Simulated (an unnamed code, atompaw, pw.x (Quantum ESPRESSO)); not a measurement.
## pw.x on diamond H: one setting changed

Potential: PAW, atompaw 4.2.0.5, PBE; core none, reference 1s1; waves: 1s (bound): rc 1.50 bohr; 1s channel at -0.15 Ry: rc 1.50 bohr; 2p channel at -0.15 Ry: rc 1.50 bohr; local part: bessel scheme, radius 1.25 bohr; core correction: none; augmentation: sinc compensation charge, radius 1.10 bohr; PAW radius 1.50 bohr; waves and projectors: custom polynom2 7 10 vanderbiltortho.

The reference run (k-mesh 15³, cutoffs 40/400 Ry, Fermi–Dirac 0.01 Ry, mixing_beta 0.4, conv_thr 1e-9, no spin) gives 0.58 GPa at 3.427 Å³/atom, where all-electron LAPW gives -0.21 GPa. This run, with its own iteration cap, changes tot_charge to -2, a wrong or extreme entry chosen on purpose.

```
&control
  calculation='scf', prefix='x', pseudo_dir='./', outdir='./tmp', tstress=.true., disk_io='none'
/
&system
  ibrav=0, nat=2, ntyp=1, ecutwfc=40, ecutrho=400, nbnd=8,
  occupations='smearing', smearing='fd', degauss=0.01, tot_charge=-2
/
&electrons
  conv_thr=1e-09, mixing_beta=0.4, electron_maxstep=70
/
ATOMIC_SPECIES
H 1.0 H.UPF
CELL_PARAMETERS angstrom
  0.00000000 1.50766447 1.50766447
  1.50766447 0.00000000 1.50766447
  1.50766447 1.50766447 0.00000000
ATOMIC_POSITIONS crystal
H 0.0000 0.0000 0.0000
H 0.2500 0.2500 0.2500
K_POINTS automatic
15 15 15 0 0 0
```

```bash
pw.x < H.scf.in > H.scf.out
```

How does the run end?

It converges in 6 iterations; the free energy moves by +6.92 eV/atom and the pressure by +484.21 GPa. The cell is charged against a uniform background, so energy and pressure depend on the zero of the potential and are not those of the crystal.

```
Message from routine setup:
     using ibrav=0 with symmetry is DISCOURAGED, use correct ibrav instead
     lattice parameter (alat)  =       4.0292  a.u.
     unit-cell volume          =      46.2531 (a.u.)^3
     number of electrons       =         4.00
     number of Kohn-Sham states=            8
     kinetic-energy cutoff     =      40.0000  Ry
     charge density cutoff     =     400.0000  Ry
     scf convergence threshold =      1.0E-09
     Exchange-correlation= SLA PW PBX PBC
     number of k points=   120  Fermi-Dirac smearing, width (Ry)=  0.0100
     iteration #  1     ecut=    40.00 Ry     beta= 0.40
     total energy              =      -1.20079750 Ry
     estimated scf accuracy    <       0.00268218 Ry
     iteration #  2     ecut=    40.00 Ry     beta= 0.40
     total energy              =      -1.20154363 Ry
     estimated scf accuracy    <       0.00068949 Ry
     iteration #  3     ecut=    40.00 Ry     beta= 0.40
     total energy              =      -1.20162887 Ry
     estimated scf accuracy    <       0.00000311 Ry
     iteration #  4     ecut=    40.00 Ry     beta= 0.40
     total energy              =      -1.20162895 Ry
     estimated scf accuracy    <       0.00000038 Ry
     iteration #  5     ecut=    40.00 Ry     beta= 0.40
     total energy              =      -1.20162895 Ry
     estimated scf accuracy    <       0.00000004 Ry
     iteration #  6     ecut=    40.00 Ry     beta= 0.40
     the Fermi energy is    10.8326 ev
!    total energy              =      -1.20162895 Ry
     estimated scf accuracy    <          5.2E-11 Ry
     smearing contrib. (-TS)   =      -0.00110635 Ry
     convergence has been achieved in   6 iterations
          total   stress  (Ry/bohr**3)                   (kbar)     P=     4847.94
     Message from routine punch:
     Nothing written, as per user request (disk_io='none')
```

The run took about 3.1 s on one core of a shared host (Intel(R) Xeon(R) CPU @ 2.60GHz, 96 threads, 756 GiB, load 12).

Quantum ESPRESSO was version 7.5.
